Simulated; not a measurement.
Level of theory: DFT PBE, scalar-relativistic, plane waves, PAW. Cutoff 420 eV, Γ-centred meshes of about 0.25 Å⁻¹ or finer for metals and 0.3 Å⁻¹ for insulators (2π included), Gaussian smearing. No spin polarisation.

Temperature and zero-point effects are left out.

Two forms of TaAl₂F were relaxed alike.

1.

Space group P-3m1 (No. 164). a = 2.941 Å, b = 2.941 Å, c = 17.031 Å, α = 90.00°, β = 90.00°, γ = 120.00°
| atom | site | symmetry | x | y | z |
| --- | --- | --- | --- | --- | --- |
| Ta | 2c | 3m. | 0.0000 | 0.0000 | 0.7038 |
| Al | 2d | 3m. | 0.3333 | 0.6667 | 0.8333 |
| Al | 2d | 3m. | 0.6667 | 0.3333 | 0.5678 |
| F | 2d | 3m. | 0.6667 | 0.3333 | 0.9057 |

2.

Space group Cmcm (No. 63). a = 7.194 Å, b = 8.648 Å, c = 4.397 Å, α = 90.00°, β = 90.00°, γ = 90.00°
| atom | site | symmetry | x | y | z |
| --- | --- | --- | --- | --- | --- |
| Ta | 4c | m2m | 0.5000 | 0.5959 | 0.2500 |
| Al | 8g | ..m | 0.7623 | 0.8473 | 0.2500 |
| F | 4c | m2m | 0.5000 | 0.8891 | 0.2500 |

Question: Which is lower in energy, and by how much?

Answer: Cell 1 is lower, by 106 meV/atom. Cell 1 has space group P-3m1 (No. 164), 15.9 Å³/atom and no gap on its mesh; cell 2 has space group Cmcm (No. 63), 17.1 Å³/atom and no gap. In cell 1, around Ta lie 6 Al at 2.78–2.87 Å and 6 Ta at 2.94 Å; Al on its first site is surrounded by 3 F at 2.10 Å, 3 Ta at 2.78 Å and 6 Al at 2.94 Å; around F lie 3 Al at 2.10 Å; 1 more site not described. In cell 2, Ta is surrounded by 1 F at 2.54 Å, 8 Al at 2.75–2.88 Å and 2 Ta at 2.75 Å; Al is surrounded by 1 F at 1.92 Å, 4 Ta at 2.75–2.88 Å and 2 Al at 2.77 Å; around F lie 2 Al at 1.92 Å and 1 Ta at 2.54 Å. Both come from trial cells of a structure search.

Spin–orbit coupling, which can matter for Ta, is left out. The zero gap of Cmcm may come from the functional, which often closes small gaps, or the cell may be a true semimetal. Trial moments fell under 0.15 μB along the way in P-3m1 and Cmcm; another start might hold them. Cells relaxed within their symmetry can be saddle points.

Wall times with 8 atoms in the input, where recorded: PBE single point (4 runs), 9.8 to 21 s each; PBE cell relaxation (2 runs), 75 to 84 s each. They ran on one thread of Intel Xeon Platinum 8259CL (Skylake/Cascade Lake). Launch command: `dft run input.yaml --threads 1 --pin off --max-ram 2560MiB --backend cpu --events-out ev --progress --plain --runs-dir out`. This isn't a like-for-like benchmark. The hosts were shared with other jobs. The program was a development build.
